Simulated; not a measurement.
**Elastic constants of HfSiO: input and output**

Computed with an electronic-structure code, DFT PBE+D3(BJ), scalar-relativistic, plane waves, PAW.

Launched with:
```bash
dft run input.yaml --threads 2 --pin off --max-ram 7168MiB --backend cpu --events-out ev --progress --plain --runs-dir out
```

Input (bare energies are in eV):
```yaml
crystal:
  lattice:
    - [3.2764489078, 0.0, 0.0]
    - [0.0, 3.2764489078, 0.0]
    - [0.0, 0.0, 7.1993336873]
  atoms:
    - { symbol: Hf, position: [0.0, 0.5, 0.3065897833] }
    - { symbol: Hf, position: [0.5, 0.0, 0.6934102167] }
    - { symbol: Si, position: [0.0, 0.0, 0.0] }
    - { symbol: Si, position: [0.5, 0.5, 0.0] }
    - { symbol: O, position: [0.0, 0.5, 0.6095283734] }
    - { symbol: O, position: [0.5, 0.0, 0.3904716266] }
basis:
  ecutwfc: 420
kpoints:
  mp_grid: { grid: [12, 12, 6] }
hamiltonian:
  xc: pbe
  dispersion: d3bj
scf:
  occupations: { method: fermi_dirac, width: 0.15 }
output:
  forces: true
  stress: true
  eigenvalues: true
elastic:
  mode: relaxed_ion
  amplitude: 0.005
  stencil: two_point
```

From the output:
```
--- Elastic constants: 4 strain directions × 2 members + reference (group order 16) ---
  dense FFT box of the reference and of every strained cell: 24×24×50
  strains applied: 11, 33, 23, 12; error gains: componentwise 1.00 (the most a stress slope's error grows in a printed constant), spectral 1.41 (1 for all six strains in a standard setting)
  pairwise dispersion correction: d3bj (s6 = 1.0, s8 = 0.7875, a1 = 0.4289, a2_bohr = 4.4407), with the weights of each atom's references fixed at the reference crystal's, and the forces and stress that the weights' published response gives ...
  reference relaxed by the batch: 3 steps; max|allowed force component| 3.88e-4 eV/Å at the deck's positions, 4.33e-5 at the last accepted step, 4.36e-5 by the solve of record
  largest displacement 2.7e-5 Å; the constants are those of the deck's cell at these positions:
  atoms:
    - { symbol: Hf, position: [-3.903426818742621e-36, 0.5, 0.30658818077810135] }
    - { symbol: Hf, position: [0.5, 0.0, 0.6934118192218988] }
    - { symbol: Si, position: [2.2961334227897772e-36, 0.0, 1.96090588389771e-23] }
    - { symbol: Si, position: [0.5, 0.5, 1.9609058838982116e-23] }
    - { symbol: O, position: [-2.9849734496267102e-36, 0.5, 0.6095321855395387] }
    - { symbol: O, position: [0.5, 0.0, 0.39046781446046147] }
  C = ∂σ_k/∂η_j (tension-positive GPa; Voigt order 11 22 33 23 13 12):
       321.367    114.062     87.788      0.000      0.000      0.000
       114.062    321.367     87.788     -0.000      0.000      0.000
        87.776     87.776    449.854     -0.000      0.000      0.000
        -0.000      0.000      0.000    102.294      0.000      0.000
         0.000     -0.000     -0.000      0.000    102.294     -0.000
         0.000     -0.000      0.000      0.000      0.000    125.485
  reference stress σ⁰ (GPa):      0.005      0.005     -0.002     -0.000     -0.000     -0.000
  C* (energy form; C + prestress term) asymmetry max|C*_kj − C*_jk| = 1.913e-2 GPa — a small one proves nothing (zero by symmetry where the batch's group is 432, −43m or m−3m); a large one is finite-difference/SCF noise where every solve ...
  moduli (Voigt/Reuss/Hill, GPa): K = 185.76/183.40/184.58   G = 119.55/115.36/117.45   E = 290.69   ν = 0.238
  mechanically stable: yes (min eigenvalue of sym C = 102.29 GPa)
  the stresses are not corrected for the forces that the relaxations left standing (`elastic.f_tol`)
  strain η (Voigt 11):  stress-route row diagonal C_11 = 321.37 GPa, energy-path curvature d²(F+E_count+ΔE)/dδ²/Ω₀ = 321.43 GPa
         δ    σ_11 (GPa) F (eV) n_scf n_hpsi n_pw
    -5.000e-3      -1.6240      -33856.5339843      10  172358   1528   relax 6 steps, max|allowed force component| 6.58e-7 eV/Å
     5.000e-3       1.5896      -33856.5339634      10  172371   1540   relax 3 steps, max|allowed force component| 2.45e-5 eV/Å
  strain η (Voigt 33):  stress-route row diagonal C_33 = 449.85 GPa, energy-path curvature d²(F+E_count+ΔE)/dδ²/Ω₀ = 449.89 GPa
         δ    σ_33 (GPa) F (eV) n_scf n_hpsi n_pw
    -5.000e-3      -2.2924      -33856.5331686      10   98461   1528   relax 3 steps, max|allowed force component| 2.41e-5 eV/Å
     5.000e-3       2.2061      -33856.5332680      10   98104   1548   relax 4 steps, max|allowed force component| 1.81e-6 eV/Å
  strain η (Voigt 23):  stress-route row diagonal C_44 = 102.29 GPa, energy-path curvature d²(F+E_count+ΔE)/dδ²/Ω₀ = 102.33 GPa
         δ    σ_23 (GPa) F (eV) n_scf n_hpsi n_pw
    -5.000e-3      -0.5115      -33856.5353006      10  234121   1535   relax 5 steps, max|allowed force component| 7.25e-6 eV/Å
     5.000e-3       0.5115      -33856.5353006      10  234065   1535   relax 6 steps, max|allowed force component| 1.01e-6 eV/Å
  strain η (Voigt 12):  stress-route row diagonal C_66 = 125.48 GPa, energy-path curvature d²(F+E_count+ΔE)/dδ²/Ω₀ = 125.52 GPa
         δ    σ_12 (GPa) F (eV) n_scf n_hpsi n_pw
    -5.000e-3      -0.6274      -33856.5351719      10  151055   1532   relax 2 steps, max|allowed force component| 3.85e-7 eV/Å
     5.000e-3       0.6274      -33856.5351719      10  151290   1532   relax 3 steps, max|allowed force component| 3.19e-5 eV/Å
```

Time: 17 min on 2 threads of Arm Neoverse V1 (shared host), peak memory 1 GiB.

The cell was built by swapping an element in a database structure (itself possibly hypothetical) and relaxing; it need not be the stable form of this composition. In a metal, frequencies and elastic constants depend on the k mesh and the smearing, soft modes and shear constants most. Spin–orbit coupling is left out, which matters for heavy elements. A semilocal functional can close a gap that the real compound has.